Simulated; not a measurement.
**Structure relaxation of Be2Sn2Te**

Method: DFT PBE, scalar-relativistic, plane waves, PAW. Cutoff 420 eV, Γ-centred k mesh, Gaussian smearing, no spin polarisation in the final step.

Be2Sn2Te was placed on the sites of a reported Nb2CS2 cell (P-3m1, No. 164), with Te in place of C, Sn in place of Nb, Be in place of S, at a guessed volume.

```
Be Sn Te
1.0
     3.52828    0.00000    0.00000
    -1.76414    3.05558    0.00000
     0.00000    0.00000    9.22490
Be Sn Te
2 2 1
Direct
  0.33333 0.66667 0.66700
  0.66667 0.33333 0.33300
  0.33333 0.66667 0.14100
  0.66667 0.33333 0.85900
  0.00000 0.00000 0.00000
```

Cell and atoms relax at zero pressure; the relaxation can't lower the symmetry of the start. After a coarse first stage the cell is made exact in the group found at 0.06 Å.

Energies over the elements count from the elements' standard structures at the same level, with no empirical corrections.

(1) What does it relax into?

(2) What are its volume, energy, density and gap?

## Answers

(1) It keeps P-3m1 (No. 164), but not the shape of the type it started on. Conventional cell: a = 3.983 Å, c = 7.984 Å. Be is coordinated by 1 Sn at 2.41 Å, 3 Be at 2.51 Å and 3 Sn at 2.69 Å; Sn has 1 Be at 2.41 Å, 3 Be at 2.69 Å and 3 Te at 3.10 Å; around Te lie 6 Sn at 3.10 Å.

```cif
data_structure
_symmetry_space_group_name_H-M 'P-3m1'
_symmetry_Int_Tables_number 164
_cell_length_a 3.9833
_cell_length_b 3.9833
_cell_length_c 7.9839
_cell_angle_alpha 90.000
_cell_angle_beta 90.000
_cell_angle_gamma 120.000
_cell_volume 109.70
loop_
_atom_site_label
_atom_site_type_symbol
_atom_site_symmetry_multiplicity
_atom_site_Wyckoff_symbol
_atom_site_fract_x
_atom_site_fract_y
_atom_site_fract_z
_atom_site_occupancy
Be1 Be 2 d 0.33333 0.66667 0.56305 1
Sn1 Sn 2 d 0.33333 0.66667 0.26124 1
Te1 Te 1 a 0.00000 0.00000 0.00000 1
```

(2) The volume per atom is 21.94 Å³. The density is 5.80 g/cm³ and the energy over the elements is 0.40 eV/atom. The gap on the 12×12×6 mesh is 0 eV (a metal).

The final run used a 12×12×6 mesh on its 5-atom cell and 0.10 eV smearing. For metals, differences of a few meV/atom aren't resolved. Spin–orbit coupling is left out. Symmetry constrained the relaxation, so the result can be a saddle point.

Cost: 3 runs of about 2.6 core-minutes in all, on Arm Neoverse V1 (shared hosts).